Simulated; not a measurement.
**Polymorphs of SiGe5C6**

The calculation used an electronic-structure code, DFT PBE, scalar-relativistic, plane waves, PAW. Settings: cutoff 420 eV, Γ-centred meshes spaced at most about 0.3 Å⁻¹ (2π included), Gaussian smearing. No spin polarisation.

Energies over the elements count from the elements' standard structures at the same level, with no fitted energy shifts.

All energies are static (0 K, no zero-point motion). The comparison covers the computed candidates alone. Kohn–Sham gaps at this level usually fall short of measured ones. The reference form of C is held partly by dispersion forces, which this level lacks.

Invented guesses were relaxed alike, and ends that match in structure were merged. ΔE counts from the first row. Coordination counts C atoms around Ge and Si (those within 1.25 times the shortest such distance or 1.15 times the sum of covalent radii). The ends were matched against large subsets of the Crystallography Open Database and the Materials Project, so a missing match doesn't prove that a structure is unreported.

| # | reached from | type and space group | atoms | Å³/atom | coordination | ΔE (meV/atom) | gap on mesh (eV) | in databases |
| --- | --- | --- | --- | --- | --- | --- | --- | --- |
| 1 | Si and Ge ordered on zinc blende sites | C222 (No. 21) | 12 | 11.9 | Si 4, Ge 4 | 0 | 1.64 | no match |
| 2 | Si/Ge ordered on a cell of SiC | P3m1 (No. 156) | 12 | 11.9 | Si 4, Ge 4 | 9 | 1.78 | no match |
| 3 | Si and Ge ordered on wurtzite sites | P3m1 (No. 156) | 12 | 11.9 | Si 4, Ge 4 | 11 | 2.14 | no match |

The lowest: Space group C222 (No. 21), orthorhombic, a = 4.569 Å, b = 13.702 Å, c = 4.569 Å. Around Si lie 4 C at 1.91 Å; Ge on a site of symmetry 2 is surrounded by 4 C at 1.98–1.99 Å; around Ge on a site of symmetry 222 lie 4 C at 2.00 Å; Ge on a second site of symmetry 2 has 4 C at 1.99 Å; C on a site of symmetry 1 is surrounded by 1 Si at 1.91 Å and 3 Ge at 1.99–2.00 Å; 1 more site not described. Its energy over the elements is +0.336 eV/atom. The separate elements lie lower, so it is unstable against them. An observed structure of this formula, if there is one, may be missing.

```
Si Ge C
1.0
     2.28447   -6.85113    0.00000
     2.28447    6.85113    0.00000
     0.00000    0.00000    4.56858
Si Ge C
1 5 6
Direct
  0.00000 0.00000 0.50000
  0.83488 0.16512 0.00000
  0.50000 0.50000 0.00000
  0.66578 0.33422 0.50000
  0.16512 0.83488 0.00000
  0.33422 0.66578 0.50000
  0.16148 0.32217 0.74142
  0.83852 0.67783 0.74142
  0.00000 0.50000 0.24735
  0.50000 0.00000 0.75265
  0.67783 0.83852 0.25858
  0.32217 0.16148 0.25858
```

The second: Space group P3m1 (No. 156), trigonal, a = 3.227 Å, c = 15.864 Å. Around Si lie 4 C at 1.90–1.96 Å; around Ge on its first site lie 4 C at 1.98–1.99 Å; Ge on its second site has 4 C at 1.98–1.99 Å; around C on its first site lie 1 Si at 1.90 Å and 3 Ge at 1.98 Å; 8 more sites not described. Counting C atoms around Ge and Si, the first and the second both have Si 4, Ge 4. Cells relaxed within their symmetry can be saddle points. Some structure types and database cells were kept out of the candidates from the start, so a known form may be missing.
